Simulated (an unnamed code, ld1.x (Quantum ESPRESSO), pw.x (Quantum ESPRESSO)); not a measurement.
# Equation-of-state test of one PAW potential (P (Z = 15))

ld1.x (Quantum ESPRESSO) 7.5 input, shortened:

```
&input
   title='P', zed=15., rel=1, dft='PBE', iswitch=3,
   config='[Ne] 3s2 3p3'
 /
 &inputp
   pseudotype=3, lpaw=.true., tm=.true., lloc=-1, rcloc=1.45,
   nlcc=.true., new_core_ps=.true., rcore=0.90,
   which_augfun='PSQ', rmatch_augfun_nc=.true.
 /
4
3S  1  0   2.00   0.00  1.25  1.60  0.0
3S  1  0   0.00   3.30  1.25  1.60  0.0
3P  2  1   3.00   0.00  1.10  1.40  0.0
3P  2  1   0.00  -0.10  1.10  1.40  0.0
 &test
   configts(1)='3s2 3p3'
 /
```

Crystal test: fcc P in pw.x 7.5, no spin, 14³ k-points, Fermi–Dirac smearing 0.01 Ry, cutoffs 40/360 Ry. The reference is all-electron LAPW (unnamed code) with the same functional, mesh and smearing; V0 and B0 come from Birch–Murnaghan fits to the pressures at five volumes. Errors are pseudo minus all-electron; Δ is the rms difference of the E(V) curves that follow from these fits, minima aligned, over ±6 % about the mean V0. Mesh and smearing are coarse, so the numbers serve the comparison and aren't converged zero-temperature values; the lattice is a test structure that the element need not adopt.

All-electron: a0 = 3.878 Å (V0 = 14.58 Å³/atom), B0 = 88.9 GPa.

Task: How far does the potential miss the all-electron equation of state?

Result: mean pressure error (GPa): +4.41; a0 (Å): 3.939; a0 error (%): +1.59; B0 error (%): -0.0; Δ (meV/atom): 13.8. This is a poor potential for the solid.

```
V (Å³/atom)  P all-electron (GPa)  P pseudo (GPa)
     14.029                  3.66            8.92
     14.398                  1.11            5.91
     14.767                 -1.13            3.25
     15.136                 -3.12            0.87
     15.505                 -4.89           -1.26
```

Task: At the middle volume, how do free energy and pressure move when the wave cutoff is lowered (ecutrho held at 360 Ry)?

Result:

| cutoff (Ry) | shift of F (meV/atom) | shift of P (GPa) |
| --- | --- | --- |
| 18 | +50.2 | -0.68 |
| 24 | +13.5 | -0.44 |
| 32 | +1.5 | -0.03 |

The run at the middle volume (104 k-points, 5 iterations) took about 5.7 s on one core of a shared host (Neoverse-V1, 32 threads, 247 GiB, load 18).
